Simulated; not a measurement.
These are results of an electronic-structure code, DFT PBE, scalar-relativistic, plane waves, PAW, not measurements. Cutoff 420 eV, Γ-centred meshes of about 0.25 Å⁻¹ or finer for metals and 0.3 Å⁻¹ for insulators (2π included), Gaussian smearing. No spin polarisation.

These are static total energies at zero pressure.

Two relaxed structures of Lu2NF3:

1.

```cif
data_structure
_symmetry_space_group_name_H-M 'P-4m2'
_symmetry_Int_Tables_number 115
_cell_length_a 3.8253
_cell_length_b 3.8253
_cell_length_c 5.4946
_cell_angle_alpha 90.000
_cell_angle_beta 90.000
_cell_angle_gamma 90.000
_cell_volume 80.40
loop_
_atom_site_label
_atom_site_type_symbol
_atom_site_symmetry_multiplicity
_atom_site_Wyckoff_symbol
_atom_site_fract_x
_atom_site_fract_y
_atom_site_fract_z
_atom_site_occupancy
Lu1 Lu 2 g 0.50000 0.00000 0.21565 1
N1 N 1 a 0.00000 0.00000 0.00000 1
F1 F 1 b 0.50000 0.50000 0.00000 1
F2 F 1 c 0.50000 0.50000 0.50000 1
F3 F 1 d 0.00000 0.00000 0.50000 1
```

2.

```cif
data_structure
_symmetry_space_group_name_H-M 'P4_2/mcm'
_symmetry_Int_Tables_number 132
_cell_length_a 5.4844
_cell_length_b 5.4844
_cell_length_c 5.4844
_cell_angle_alpha 90.000
_cell_angle_beta 90.000
_cell_angle_gamma 90.000
_cell_volume 164.96
loop_
_atom_site_label
_atom_site_type_symbol
_atom_site_symmetry_multiplicity
_atom_site_Wyckoff_symbol
_atom_site_fract_x
_atom_site_fract_y
_atom_site_fract_z
_atom_site_occupancy
Lu1 Lu 4 i 0.78591 0.21409 0.50000 1
N1 N 2 b 0.00000 0.00000 0.75000 1
F1 F 4 e 0.00000 0.50000 0.75000 1
F2 F 2 d 0.50000 0.50000 0.75000 1
```

Problem. Which form is favoured at zero pressure, and by what margin per atom?

Solution. Cell 2 is lower, by 51 meV/atom. Cell 1 has space group P-4m2 (No. 115), 13.4 Å³/atom and a gap of 2.08 eV on its mesh; cell 2 has space group P4_2/mcm (No. 132), 13.7 Å³/atom and a gap of 2.13 eV. Counting F or N atoms around Lu (for each partner element, those within 1.25 times its shortest distance or 1.15 times the sum of covalent radii, where it is the nearest in units of that sum or under 1.3; a plus sign parts groups by distance over the sum of covalent radii), cell 1 has Lu 8 and cell 2 has Lu 2+6. In cell 1, around Lu lie 2 F at 2.25 Å, 2 N at 2.25 Å and 4 F at 2.47 Å; around N lie 4 Lu at 2.25 Å and 6 F at 2.70–2.75 Å; F on its first site has 4 Lu at 2.25 Å, 4 N at 2.70 Å and 2 F at 2.75 Å; 2 more sites not described. In cell 2, Lu has 2 N at 2.15 Å, 4 F at 2.39 Å and 2 F at 2.61 Å; N has 4 Lu at 2.15 Å, 2 N at 2.74 Å and 4 F at 2.74 Å; around F on a site of symmetry 222 lie 4 Lu at 2.39 Å, 4 F at 2.74 Å and 2 N at 2.74 Å; 1 more site not described. Both come from trial cells of a structure search, whose lowest cell (P2_1, 14.3 Å³/atom) lies 11 meV/atom below the lower of the two.

Kohn–Sham gaps at this level usually fall short of measured ones. Cells relaxed within their symmetry can be saddle points. Some candidate types were left out of the draw beforehand, so a known form may be missing.

Run times: 3 of the runs behind this (PBE cell relaxation; inputs of 6 to 12 atoms) took 78 s to 3.5 min of wall time each, on 1 to 4 threads of Intel Xeon Platinum 8488C (Sapphire Rapids). Launch command of the longest: `dft run input.yaml --threads 1 --pin off --max-ram 2560MiB --backend cpu --events-out ev --progress --plain --runs-dir out`. The hosts were shared with other jobs. The program was a development build.
